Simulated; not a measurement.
Free-standing sheet of CdTe (a trial structure of the honeycomb type), cell area 18.952 Å²:

```yaml
crystal:
  lattice:
    - [4.67806, 0.00000, 0.00000]
    - [-2.33903, 4.05132, 0.00000]
    - [0.00000, 0.00000, 28.00000]
  periodic: [true, true, false]
  atoms:
    - { symbol: Cd, position: [0.33333, 0.66667, 0.50959] }
    - { symbol: Te, position: [0.66667, 0.33333, 0.49041] }
```

These are results of DFT PBE+D3(BJ), scalar-relativistic, plane waves, PAW, not measurements. Cutoff 420 eV; k points 6×6×1 on the computed 2-atom cell (Γ-centred); Gaussian smearing, width 0.02 eV; no spin polarisation. No periodic images along c.

In an external field along +c, atoms held, its energy changes by -22.518 meV a cell at +0.2 V/Å and by 9.206 meV at −0.2 V/Å.

Problem. What dipole and polarisability along c does the sheet have?

Solution. ΔE = −pF − αF²/2. The odd part gives p = −[ΔE(+F) − ΔE(−F)]/(2F) = 0.0793 e·Å a cell (0.381 D; the two faces differ). The even part gives α = −[ΔE(+F) + ΔE(−F)]/F² = 0.3328 e·Å²/V.

Problem. What thickness does that polarisability stand for?

Solution. α/(ε0·A) = 0.3328 × 180.95/18.952 = 3.18 Å. For a slab of thickness t and dielectric constant ε this equals t(1 − 1/ε), so it is the thickness over which the sheet would screen the field wholly.

Problem. Predict the energy change at +0.35 V/Å.

Solution. −p·0.35 − α·0.35²/2 = -48.14 meV; the calculation gives -48.13 meV, so the response is still linear.

Spin-orbit coupling is left out, which matters for the bands of heavy elements.

Wall time of the runs with 2 atoms in the input: PBE+D3(BJ) single point (3 runs), 46 to 54 s each; PBE+D3(BJ) cell relaxation, 2.2 min. They ran on one thread of AMD EPYC 7571. Launch command: `dft run input.yaml --threads 1 --pin off --max-ram 2560MiB --backend cpu --events-out ev --progress --plain --runs-dir out`. This isn't a like-for-like benchmark. The hosts were shared, so the times are rough. The program was a development build.
